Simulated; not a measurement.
Computed with DFT PBE, scalar-relativistic, plane waves, PAW. Settings: cutoff 420 eV, Γ-centred meshes spaced at most about 0.3 Å⁻¹ (2π included), Gaussian smearing. No spin polarisation in the final relaxations.

All energies are static (0 K, no zero-point motion).

Compare these two cells of ScI₃, each relaxed at this level.

A.

```
Sc I
1.0
     5.53069    0.00000    0.00000
     0.00000    5.53069    0.00000
     0.00000    0.00000    7.37861
Sc I
1 3
Direct
  0.50000 0.50000 0.90527
  0.50000 0.00000 0.02312
  0.50000 0.50000 0.54860
  0.00000 0.50000 0.02312
```

B.

```
Sc I
1.0
     5.76754    0.00000    0.00000
     0.00000    5.76754    0.00000
     0.00000    0.00000    5.76754
Sc I
1 3
Direct
  0.00000 0.00000 0.00000
  0.50000 0.00000 0.00000
  0.00000 0.50000 0.00000
  0.00000 0.00000 0.50000
```

Question: Which is lower in energy, and by how much?

Answer: A is lower, by 9 meV/atom. A has space group P4mm (No. 99), 56.4 Å³/atom and a gap of 1.19 eV on its mesh; B has the ReO3 type, space group Pm-3m (No. 221), 48.0 Å³/atom and a gap of 1.14 eV. Counting I atoms around Sc (those within 1.25 times the shortest such distance or 1.15 times the sum of covalent radii; a plus sign parts nearer from farther groups), A has Sc 1+4 and B has Sc 6. Both come from invented guesses.

Weakly bound directions are ill-defined at this level, which has no dispersion term (P4mm), and this can change margins and order among such cells. These runs have no spin–orbit coupling, which can matter for I. Kohn–Sham gaps at this level usually fall short of measured ones. The missing spin–orbit coupling can work the other way here. Cells relaxed within their symmetry can be saddle points. The P4mm cell of ScI3 came from shaking the Pm-3m one.

Of two of the runs behind this (PBE cell relaxation; inputs of 4 atoms), the shorter took 50 s of wall time and the longer 78 s, on one thread of Arm Neoverse V2. Launch command: `dft run input.yaml --threads 1 --pin off --max-ram 2048MiB --backend cpu --events-out ev --progress --plain --runs-dir out`. The hosts were shared with other jobs. The program was a development build.
